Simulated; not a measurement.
**Calculated with an electronic-structure code: FeO₂, single run**

input.yaml:

```yaml
crystal:
  lattice:
    - [4.62198991, 0.0, 0.0]
    - [0.0, 4.62198991, 0.0]
    - [0.0, 0.0, 3.03827282]
  atoms:
    - { symbol: Fe, position: [0.0, 0.0, 0.0], spin: 3.8 }
    - { symbol: Fe, position: [0.5, 0.5, 0.5], spin: 3.8 }
    - { symbol: O, position: [0.304, 0.304, 0.0] }
    - { symbol: O, position: [0.696, 0.696, 0.0] }
    - { symbol: O, position: [0.804, 0.196, 0.5] }
    - { symbol: O, position: [0.196, 0.804, 0.5] }
  symmetry: { detect: false }
kpoints:
  mp_grid: { grid: [4, 4, 6], shift: [0, 0, 0] }
magnetization:
  spin_polarized: true
scf:
  occupations: { method: fermi_dirac }
hamiltonian:
  pseudopotentials: { kind: paw }
  xc: pbesol
  hubbard:
    projectors: all-electron-ortho-atomic
    sites: [{ species: Fe, l: d, u_eff: 6.02 }]
basis:
  ecutwfc: 420
output:
  forces: true
  stress: true
  eigenvalues: true
```

Launch command:

```bash
dft run input.yaml --threads 1 --pin off --max-ram 2560MiB --backend cpu --events-out ev --progress --plain --runs-dir out
```

Origin of the cell: a known structure type with other elements, at an estimated volume, so it need not be a known compound.

The smearing width isn't typed, so it takes its default of 0.1 eV.

Output (shortened):

```
SCF iter   1: F=—  HF=-11130.207488 eV  Δρ=9.32e-2  dr2=1.62e1  dr2_m=2.37e-1  M=7.321 μB ∫|m|=7.382 μB  defer=8
SCF iter   2: F=—  HF=-11129.793249 eV  Δρ=8.39e-2  dr2=3.40e0  dr2_m=1.31e0  M=8.056 μB ∫|m|=8.658 μB  defer=154
SCF iter   3: F=—  HF=-11129.654037 eV  Δρ=2.94e-2  dr2=1.20e0  dr2_m=1.05e-2  M=8.079 μB ∫|m|=8.752 μB  defer=184
SCF iter   4: F=—  HF=-11130.480476 eV  Δρ=4.06e-2  dr2=1.72e0  dr2_m=9.17e-2  M=8.186 μB ∫|m|=8.439 μB  defer=206
SCF iter   5: F=—  HF=-11130.420110 eV  Δρ=5.08e-3  dr2=1.16e-2  dr2_m=4.40e-3  M=8.167 μB ∫|m|=8.651 μB  defer=184
SCF iter   6: F=—  HF=-11130.542972 eV  Δρ=7.10e-3  dr2=6.29e-2  dr2_m=2.59e-3  M=8.166 μB ∫|m|=8.704 μB  defer=184
SCF iter   7: F=—  HF=-11130.603448 eV  Δρ=1.64e-3  dr2=4.81e-3  dr2_m=2.07e-4  M=8.170 μB ∫|m|=8.691 μB  defer=184
SCF iter   8: F=—  HF=-11130.644742 eV  Δρ=9.21e-4  dr2=8.49e-4  dr2_m=1.08e-4  M=8.174 μB ∫|m|=8.686 μB  defer=184
SCF iter   9: F=—  HF=-11130.667627 eV  Δρ=1.06e-3  dr2=5.03e-4  dr2_m=2.97e-4  M=8.176 μB ∫|m|=8.688 μB  defer=184
SCF iter  10: F=—  HF=-11130.694828 eV  Δρ=1.55e-3  dr2=1.16e-3  dr2_m=4.78e-4  M=8.174 μB ∫|m|=8.696 μB  defer=184
SCF iter  11: F=—  HF=-11130.695106 eV  Δρ=8.41e-4  dr2=6.06e-4  dr2_m=8.82e-5  M=8.172 μB ∫|m|=8.684 μB  defer=184
SCF iter  12: F=—  HF=-11130.695131 eV  Δρ=2.54e-4  dr2=1.22e-5  dr2_m=2.65e-5  M=8.167 μB ∫|m|=8.684 μB  defer=184
SCF iter  13: F=—  HF=-11130.695163 eV  Δρ=8.21e-5  dr2=2.68e-6  dr2_m=2.33e-6  M=8.163 μB ∫|m|=8.681 μB  defer=184
SCF iter  14: F=—  HF=-11130.695165 eV  Δρ=3.56e-5  dr2=1.11e-6  dr2_m=1.99e-7  M=8.162 μB ∫|m|=8.681 μB  defer=184
SCF iter  15: F=—  HF=-11130.695165 eV  Δρ=2.43e-5  dr2=1.29e-6  dr2_m=7.43e-8  M=8.162 μB ∫|m|=8.681 μB  defer=184
SCF iter  16: F=—  HF=-11130.695165 eV  Δρ=1.48e-5  dr2=4.75e-7  dr2_m=2.57e-8  M=8.162 μB ∫|m|=8.681 μB  defer=184
SCF iter  17: F=-11130.695165 eV  HF=-11130.695165 eV  Δρ=2.90e-6  dr2=1.27e-8  dr2_m=6.08e-10  M=8.162 μB ∫|m|=8.681 μB
an SCF towards the filling of the open d shells in which the orbitals that avoid the neighbouring atoms hold both spins ahead of the others, with the run's symmetry operations kept, reached no lower state that the run goes on to. […]
SCF converged after 17 iterations
Magnetization: 8.1617 μB (32.0809 up, 23.9191 down)
Absolute magnetization: 8.7028 μB (∫|ρ↑−ρ↓|, with the PAW one-centre terms)
Spin contamination: 0.5759 ħ² per cell (⟨S²⟩ above its minimum at these occupations)
Per-site moments (μB) at R_I (Å): [(3.759793, 0.819675), (3.759792, 0.819675), (-0.027178, 0.819675), (-0.027179, 0.819675), (-0.027180, 0.819675), (-0.027176, 0.819675)]
Free energy (F): -11130.695165 eV
Harris-Foulkes:  -11130.695165 eV  (|F-HF|=9.20e-10)
Internal energy: -11130.616902 eV  (E = F + TS)
E sigma→0 (E₀):  -11130.656033 eV
Entropy (-TS):   -0.078263 eV (-13.044 meV/atom)
Fermi energy:    7.908326 eV
--- Per-component energies (eV) ---
  E_band       = -847.706063
  E_kinetic    = 1355.114856
  E_local      = -6901.664604  (includes V_loc(G=0)·N_el)
  E_nonlocal   = 636.063238
  E_hartree    = 2734.739912
  E_xc         = -514.894212
  E_vxc        = -662.502990  (∫ρ·V_xc dr)
  E_hubbard    = 4.822112  (on-site DFT+U / exact-exchange correction)
  E_vhub       = -24.747853  (the Hubbard potential's part of the band-sum identity)
  E_paw        = -3270.187370  (= ΣΔE_a)
  E_vpaw       = -719.458845  (= ΣTr[D̂ρ^β])
  E_aug_tail   = 0.011246  (compensation charges beyond the density's cutoff)
  E_ewald      = -5175.121635
  E_core_change = 0.499555  (= ΣΔE_core)
  E_smearing   = -0.078263  (= −TS)
  Σ components = -11130.695165   (vs F -11130.695165, Δ=0.00e0)
--- Forces (eV/Å), atoms counted from 1 ---
  atom   1  Fe     0.000037    -0.000031    -0.000000
  atom   2  Fe    -0.000032     0.000024     0.000000
  atom   3  O      0.343870     0.343869    -0.000000
  atom   4  O     -0.343868    -0.343870    -0.000000
  atom   5  O      0.343867    -0.343867     0.000000
  atom   6  O     -0.343873     0.343873    -0.000000
  max |Σ_I F_I| component: 2.32e-6 eV/Å
--- Stress (GPa, compression-positive) ---
       -9.358074       0.000076      -0.000000
        0.000076      -9.358074      -0.000000
       -0.000000      -0.000000     -11.820926
  P = ⅓ Tr σ = -10.1790 GPa (-101.790 kbar)
Occupation matrices written to <dir>
```

Caveats: one start, so the magnetic state may not be the lowest; the k mesh is coarse if the cell is a metal.

Time: 41 s on 1 thread of Intel(R) Xeon(R) 6975P-C (Granite Rapids) (shared host), peak memory 0.98 GiB, from the program's own first density.
